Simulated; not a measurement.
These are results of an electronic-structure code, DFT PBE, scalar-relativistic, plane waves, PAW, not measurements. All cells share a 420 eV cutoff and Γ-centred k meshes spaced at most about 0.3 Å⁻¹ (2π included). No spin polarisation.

All energies are static (0 K, no zero-point motion).

Two forms of Zn₃CdSe₄ were relaxed alike.

A.

```cif
data_structure
_symmetry_space_group_name_H-M 'P3m1'
_symmetry_Int_Tables_number 156
_cell_length_a 4.1205
_cell_length_b 4.1205
_cell_length_c 13.6240
_cell_angle_alpha 90.000
_cell_angle_beta 90.000
_cell_angle_gamma 120.000
_cell_volume 200.33
loop_
_atom_site_label
_atom_site_type_symbol
_atom_site_symmetry_multiplicity
_atom_site_Wyckoff_symbol
_atom_site_fract_x
_atom_site_fract_y
_atom_site_fract_z
_atom_site_occupancy
Zn1 Zn 1 a 0.00000 0.00000 0.75036 1
Zn2 Zn 1 c 0.66667 0.33333 0.50878 1
Zn3 Zn 1 c 0.66667 0.33333 0.99132 1
Cd1 Cd 1 a 0.00000 0.00000 0.25392 1
Se1 Se 1 a 0.00000 0.00000 0.44978 1
Se2 Se 1 a 0.00000 0.00000 0.93297 1
Se3 Se 1 c 0.66667 0.33333 0.17323 1
Se4 Se 1 c 0.66667 0.33333 0.69137 1
```

B.

```cif
data_structure
_symmetry_space_group_name_H-M 'P-43m'
_symmetry_Int_Tables_number 215
_cell_length_a 5.8487
_cell_length_b 5.8487
_cell_length_c 5.8487
_cell_angle_alpha 90.000
_cell_angle_beta 90.000
_cell_angle_gamma 90.000
_cell_volume 200.07
loop_
_atom_site_label
_atom_site_type_symbol
_atom_site_symmetry_multiplicity
_atom_site_Wyckoff_symbol
_atom_site_fract_x
_atom_site_fract_y
_atom_site_fract_z
_atom_site_occupancy
Zn1 Zn 3 c 0.00000 0.50000 0.50000 1
Cd1 Cd 1 a 0.00000 0.00000 0.00000 1
Se1 Se 4 e 0.73887 0.73887 0.26113 1
```

Question: Which is lower in energy, and by how much?

Answer: B is lower, by 10 meV/atom. A has Zn and Cd ordered on wurtzite sites, space group P3m1 (No. 156), 25.0 Å³/atom and a gap of 0.78 eV on its mesh; B has Zn and Cd ordered on zinc blende sites, space group P-43m (No. 215), 25.0 Å³/atom and a gap of 0.92 eV. In A, Zn on its first site has 4 Se at 2.49–2.51 Å; Cd is surrounded by 4 Se at 2.62–2.67 Å; Se on its first site has 3 Zn at 2.51 Å and 1 Cd at 2.67 Å; 5 more sites not described. In B, Zn is surrounded by 4 Se at 2.50 Å; around Cd lie 4 Se at 2.65 Å; around Se lie 3 Zn at 2.50 Å and 1 Cd at 2.65 Å. Origin: A, invented; B, reached from a Materials Project cell, among other starts. The lowest form computed isn't among them: it has Zn and Cd ordered on zinc blende sites, space group I-42m (No. 121), 25.0 Å³/atom and lies 5 meV/atom below the best shown.

Kohn–Sham gaps at this level usually fall short of measured ones. Cells relaxed within their symmetry can be saddle points. Some structure types and database cells were kept out of the candidates from the start, so a known form may be missing.
